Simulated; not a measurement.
Structure: Zr3SiO8 on the sites of tetragonal HfO2 (relaxed group Pmm2) (it has left that coordination), at its r2SCAN minimum. It is orthorhombic, Pmm2 (No. 25); conventional cell a = 3.424 Å, b = 7.152 Å, c = 5.410 Å, 11.04 Å³ an atom. Zr is surrounded by 7 O at 1.90–2.47 Å; Zr is surrounded by 8 O at 2.01–2.32 Å; O is surrounded by 1 Si at 1.69 Å and 3 Zr at 2.29–2.47 Å; O is surrounded by 3 Zr at 2.01–2.31 Å; O is surrounded by 4 Zr at 2.01–2.34 Å; O is surrounded by 4 Zr at 2.11–2.32 Å; Si is surrounded by 4 O at 1.69–1.83 Å; O is surrounded by 2 Si at 1.83 Å (further sites aren't listed).

```cif
data_structure
_symmetry_space_group_name_H-M 'Pmm2'
_symmetry_Int_Tables_number 25
_cell_length_a 3.4239
_cell_length_b 7.1517
_cell_length_c 5.4103
_cell_angle_alpha 90.000
_cell_angle_beta 90.000
_cell_angle_gamma 90.000
_cell_volume 132.48
loop_
_atom_site_label
_atom_site_type_symbol
_atom_site_symmetry_multiplicity
_atom_site_Wyckoff_symbol
_atom_site_fract_x
_atom_site_fract_y
_atom_site_fract_z
_atom_site_occupancy
Zr1 Zr 2 g 0.00000 0.75808 0.98544 1
Zr2 Zr 1 c 0.50000 0.00000 0.47033 1
O1 O 2 h 0.50000 0.71416 0.66162 1
O2 O 2 h 0.50000 0.76428 0.17927 1
O3 O 1 a 0.00000 0.00000 0.27724 1
O4 O 1 a 0.00000 0.00000 0.76080 1
Si1 Si 1 d 0.50000 0.50000 0.52808 1
O5 O 1 b 0.00000 0.50000 0.41094 1
O6 O 1 b 0.00000 0.50000 0.89994 1
```

3 runs of a plane-wave code on this cell differ in the functional (and in the settings that go with it). Levels are in eV from each run's valence top; v1 is the last filled band, c1 the first empty one.

Run A, mean stress +4.5 GPa (compression positive):
```
point     v5     v3     v1    c1    c2    c3
    Γ  -1.29  -0.69  -0.01  2.87  3.82  4.05
    X  -1.32  -0.63  -0.16  4.24  4.29  4.46
    S  -1.18  -0.51  -0.18  4.22  4.31  4.39
    Y  -1.28  -1.07   0.00  3.59  3.60  3.98
    Z  -1.48  -0.87  -0.36  3.22  3.90  4.05
    U  -1.48  -0.76  -0.24  4.08  4.32  4.50
```

Run B, mean stress -2.3 GPa (compression positive):
```
point     v5     v3     v1    c1    c2    c3
    Γ  -1.36  -0.71  -0.01  5.21  6.24  6.49
    X  -1.44  -0.70  -0.19  6.71  6.76  6.88
    S  -1.21  -0.65  -0.20  6.68  6.80  6.81
    Y  -1.33  -1.08   0.00  5.97  6.03  6.42
    Z  -1.60  -0.93  -0.41  5.60  6.36  6.49
    U  -1.55  -0.86  -0.32  6.51  6.79  6.95
```

Run C, mean stress 0.0 GPa (compression positive):
```
point     v5     v3     v1    c1    c2    c3
    Γ  -1.32  -0.71  -0.01  3.47  4.31  4.61
    X  -1.35  -0.63  -0.16  4.73  4.78  4.99
    S  -1.21  -0.54  -0.17  4.71  4.80  4.95
    Y  -1.30  -1.07   0.00  4.08  4.29  4.47
    Z  -1.52  -0.88  -0.38  3.78  4.39  4.65
    U  -1.51  -0.78  -0.26  4.56  4.81  5.01
```

**Question.** Match the runs to PBE, r2SCAN, PBE0.

**Answer.** A is PBE, B is PBE0, C is r2SCAN. In order of the gap: PBE 2.87, r2SCAN 3.47, PBE0 5.21 eV. The stress vanishes for r2SCAN, which relaxed the cell.

No spin polarisation. The prototype was imposed, so other structures may be more stable.

The program warns that its thresholds are loose for a hybrid's stress.

The meshes of the hybrids are coarse, so their gaps aren't converged to the digits shown.

Wall-clock times with 12 atoms in the input: PBE band structure, 11 s; r2SCAN single point, 12 s; r2SCAN relaxation, 39 s; PBE0 single point, 51 s; PBE relaxation, 51 s. They ran on one NVIDIA H100 GPU, with 2 threads of AMD EPYC 7R13 (Zen 3). The times give a sense of scale, and aren't a controlled comparison. The hosts were shared with other jobs. The program was a development build.
